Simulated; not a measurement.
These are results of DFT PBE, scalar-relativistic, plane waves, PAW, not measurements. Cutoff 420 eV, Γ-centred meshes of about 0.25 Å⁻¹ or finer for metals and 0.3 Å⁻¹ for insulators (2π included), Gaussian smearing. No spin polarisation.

These are static total energies at zero pressure.

Two forms of ZnSn2N2 were relaxed alike.

A.

```cif
data_structure
_symmetry_space_group_name_H-M 'Ibam'
_symmetry_Int_Tables_number 72
_cell_length_a 6.2201
_cell_length_b 9.5561
_cell_length_c 5.8995
_cell_angle_alpha 90.000
_cell_angle_beta 90.000
_cell_angle_gamma 90.000
_cell_volume 350.67
loop_
_atom_site_label
_atom_site_type_symbol
_atom_site_symmetry_multiplicity
_atom_site_Wyckoff_symbol
_atom_site_fract_x
_atom_site_fract_y
_atom_site_fract_z
_atom_site_occupancy
Zn1 Zn 4 a 0.00000 0.00000 0.25000 1
Sn1 Sn 8 j 0.05273 0.66020 0.00000 1
N1 N 8 j 0.10829 0.86307 0.50000 1
```

B.

```cif
data_structure
_symmetry_space_group_name_H-M 'P4_2/mmc'
_symmetry_Int_Tables_number 131
_cell_length_a 6.7531
_cell_length_b 6.7531
_cell_length_c 5.5574
_cell_angle_alpha 90.000
_cell_angle_beta 90.000
_cell_angle_gamma 90.000
_cell_volume 253.44
loop_
_atom_site_label
_atom_site_type_symbol
_atom_site_symmetry_multiplicity
_atom_site_Wyckoff_symbol
_atom_site_fract_x
_atom_site_fract_y
_atom_site_fract_z
_atom_site_occupancy
Zn1 Zn 2 c 0.00000 0.50000 0.00000 1
Sn1 Sn 4 j 0.76146 0.00000 0.00000 1
N1 N 4 l 0.77649 0.00000 0.50000 1
```

**Question.** Which would you expect to be lower, and how large is the difference?

**Answer.** A is lower, by 96 meV/atom. A has space group Ibam (No. 72), 17.5 Å³/atom and no gap on its mesh; B has space group P4_2/mmc (No. 131), 25.3 Å³/atom and no gap. Counting N atoms around Sn and Zn (those within 1.25 times the shortest such distance or 1.15 times the sum of covalent radii, 1.27 where that leaves under three), A has Zn 4, Sn 2 and B has Zn 2, Sn 2. The denser one is the lower, and pressure would at first widen the difference. Even the lower one lies +0.32 eV/atom against the reference forms of the elements (uncorrected), so neither is stable at this level. In A, around Zn lie 4 N at 2.08 Å; Sn has 2 N at 2.12–2.18 Å; N is surrounded by 2 Zn at 2.08 Å and 2 Sn at 2.12–2.18 Å. In B, Zn has 2 N at 1.87 Å; Sn has 2 N at 2.21 Å; N has 1 Zn at 1.87 Å and 2 Sn at 2.21 Å. Both come from trial cells of a structure search, whose lowest cell (R-3m, 19.2 Å³/atom) lies 83 meV/atom below the lower of the two.

The zero gap of Ibam, P4_2/mmc may come from the functional, which often closes small gaps. With atoms moved at random, A came back. B had no clear such test and can be a saddle point. Some types were kept out of the candidates beforehand, so the set may lack a known form.

Cost: 3 of the runs behind this (PBE cell relaxation; inputs of 5 to 10 atoms) needed 93 s to 2.7 min of wall time each, on one thread of Intel Xeon 6975P-C (Granite Rapids). Launch command: `dft run input.yaml --threads 1 --pin off --max-ram 2560MiB --backend cpu --events-out ev --progress --plain --runs-dir out`. The hosts were shared, and the program was a development build.
